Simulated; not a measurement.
# Cd, beta-Sn type: geometry optimisation

All numbers below come from DFT, revPBE, plane waves (420 eV) with PAW, scalar-relativistic. The PAW files were generated under PBE, with cores re-solved for the functional.

k-point mesh 12×12×8, Fermi-Dirac smearing 0.1 eV, no spin polarisation. Cell and atoms relax.

Starting structure:

```yaml
crystal:
  lattice:
    - [-2.7481595039, 2.7481595039, 1.5004950891]
    - [2.7481595039, -2.7481595039, 1.5004950891]
    - [2.7481595039, 2.7481595039, -1.5004950891]
  atoms:
    - { symbol: Cd, position: [0.0, 0.0, 0.0] }
    - { symbol: Cd, position: [0.75, 0.25, 0.5] }
hamiltonian:
  xc: revpbe
  pseudopotentials:
    kind: paw
    paw:
      Cd: "pseudopotentials/Cd.paw"
basis:
  ecutwfc: 420
  fft_grid_basis: typed
kpoints:
  mp_grid: { grid: [12, 12, 8], shift: [0, 0, 0] }
magnetization:
  spin_polarized: false
scf:
  occupations: { method: fermi_dirac, width: 0.1 }
relax:
  max_steps: 60
  f_tol: 0.01
  cell: {}
```

Question: What cell does the relaxation end in?

Answer: P6_3/mmc with a = 3.041 Å, c = 6.018 Å (c/a = 1.979); 24.10 Å³ per atom against 22.66 at the start (6.3 %).

The cell has left the beta-Sn structure type; it ends in P6_3/mmc.

Question: How much energy does the relaxation gain?

Answer: 183.1 meV per atom.

The k-point mesh keeps fewer symmetry operations than the starting structure has, so the cell can leave it.

The revPBE relaxation behind this (2 atoms in its input) took 7.1 min of wall time on 2 threads (processor not recorded). The program was a development build.
